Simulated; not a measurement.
All numbers below come from DFT PBE+D3(BJ), scalar-relativistic, plane waves, PAW. Settings: cutoff 420 eV, Γ-centred meshes spaced at most about 0.3 Å⁻¹, and about 0.25 Å⁻¹ or finer for metals (2π included), Gaussian smearing. No spin polarisation.

These are static total energies at zero pressure.

Two relaxed structures of NaP₂:

A. Space group R-3m (No. 166), trigonal, a = 3.610 Å, c = 15.858 Å. Around Na lie 8 P at 3.01–3.12 Å and 6 Na at 3.61 Å; P has 3 P at 2.29 Å and 4 Na at 3.01–3.12 Å.

B. Space group P-1 (No. 2), triclinic, a = 3.277 Å, b = 5.633 Å, c = 6.968 Å, α = 98.0°, β = 93.3°, γ = 104.5°. Na has 9 P at 2.88–3.52 Å, 2 Na at 3.28 Å and 2 Na at 3.66–3.80 Å; P on its first site has 2 P at 2.21 Å, 5 Na at 2.88–3.29 Å and 4 P at 3.28–3.39 Å; around P on its second site lie 3 P at 2.21–2.24 Å, 1 Na at 2.91 Å, 4 P at 3.28–3.39 Å and 3 Na at 3.41–3.52 Å.

Question: Which would you expect to be lower, and how large is the difference?

Answer: B is lower, by 191 meV/atom. A has space group R-3m (No. 166), 19.9 Å³/atom and no gap on its mesh; B has space group P-1 (No. 2), 20.5 Å³/atom and a gap of 0.87 eV. Counting P atoms around Na (those within 1.25 times the shortest such distance or 1.15 times the sum of covalent radii), A has Na 8 and B has Na 9. A holds P–P nets (shortest 2.29 Å); B holds P–P chains (shortest 2.21 Å). Origin: A, invented; B, invented, then shaken at random and relaxed again. Shaken at random and relaxed again, A falls into B, 191 meV/atom lower, so it is a saddle point or a shallow minimum.

Kohn–Sham gaps at this level usually fall short of measured ones. In R-3m an odd number of electrons in the primitive cell allows no gap without spin; a larger cell or a magnetic state could open one. Cells without such a test can be saddle points.
